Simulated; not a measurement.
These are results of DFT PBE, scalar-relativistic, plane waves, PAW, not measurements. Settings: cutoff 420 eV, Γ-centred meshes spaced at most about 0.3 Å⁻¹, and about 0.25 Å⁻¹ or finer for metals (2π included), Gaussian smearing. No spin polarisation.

These are static total energies at zero pressure.

Two relaxed structures of AlBSb3P2:

1.

```yaml
crystal:
  lattice:
    - [5.50364, 0.00000, 0.00000]
    - [0.00000, 5.32403, 0.00000]
    - [-1.00134, 0.00000, 5.76359]
  atoms:
    - { symbol: Al, position: [0.00000, 0.02609, 0.00000] }
    - { symbol: B, position: [0.50000, 0.45064, 0.00000] }
    - { symbol: Sb, position: [0.18650, 0.68322, 0.73713] }
    - { symbol: Sb, position: [0.50000, 0.01335, 0.50000] }
    - { symbol: Sb, position: [0.81350, 0.68322, 0.26287] }
    - { symbol: P, position: [0.72205, 0.32174, 0.80124] }
    - { symbol: P, position: [0.27795, 0.32174, 0.19876] }
```

2.

```yaml
crystal:
  lattice:
    - [3.28558, 0.00000, 0.00000]
    - [-1.64279, 2.84540, 0.00000]
    - [0.00000, 0.00000, 16.93586]
  atoms:
    - { symbol: Al, position: [0.33333, 0.66667, 0.08188] }
    - { symbol: B, position: [0.00000, 0.00000, 0.44756] }
    - { symbol: Sb, position: [0.66667, 0.33333, 0.68556] }
    - { symbol: Sb, position: [0.33333, 0.66667, 0.85435] }
    - { symbol: Sb, position: [0.66667, 0.33333, 0.21678] }
    - { symbol: P, position: [0.00000, 0.00000, 0.99520] }
    - { symbol: P, position: [0.33333, 0.66667, 0.44766] }
```

Question: Which would you expect to be lower, and how large is the difference?

Answer: Cell 2 is lower, by 7 meV/atom. Cell 1 has space group P2 (No. 3), 24.1 Å³/atom and no gap on its mesh; cell 2 has space group P3m1 (No. 156), 22.6 Å³/atom and no gap. Counting Al, B or Sb atoms around P (for each partner element, those within 1.25 times its shortest distance or 1.15 times the sum of covalent radii, where it is the nearest in units of that sum or under 1.3; a plus sign parts groups by distance over the sum of covalent radii; a slash parts the counts of unlike sites), cell 1 has P 3 and cell 2 has P 3/3+3. Cell 1 holds Sb–Sb units of three or more atoms (shortest 2.97 Å); in cell 2 the shortest Sb–Sb distance is 3.29 Å, near bonding range too. Even the lower one lies +0.16 eV/atom against the reference forms of the elements (uncorrected), so neither is stable at this level. In cell 1, Al has 2 P at 2.36 Å and 2 Sb at 2.70 Å; around B lie 2 P at 1.95 Å and 2 Sb at 2.44 Å; Sb on a site of symmetry 1 has 1 B at 2.44 Å, 1 Al at 2.70 Å and 1 Sb at 2.97 Å; around P lie 1 B at 1.95 Å, 1 Al at 2.36 Å and 1 Sb at 2.56 Å; 1 more site not described. In cell 2, Al is surrounded by 3 P at 2.40 Å, 3 Sb at 2.97 Å, 6 Al at 3.29 Å and 1 Sb at 3.85 Å; B has 3 P at 1.90 Å; around Sb on its first site lie 9 Sb at 3.29–3.43 Å; around P on its first site lie 3 Al at 2.40 Å and 3 Sb at 3.05 Å; 3 more sites not described. Both come from invented guesses. The lowest form computed isn't among them: it has space group Amm2 (No. 38), 22.4 Å³/atom and lies 110 meV/atom below the best shown.

The k mesh leaves some 4 meV/atom of noise in the energy of each metallic cell. Weakly bound directions are ill-defined at this level, which has no dispersion term (P3m1), and this can change margins and order among such cells. Spin–orbit coupling, which can matter for Sb, is left out. In P2, P3m1 an odd number of electrons in the primitive cell allows no gap without spin; a larger cell or a magnetic state could open one. Cells relaxed within their symmetry can be saddle points. Some types were kept out of the candidates beforehand, so the set may lack a known form.
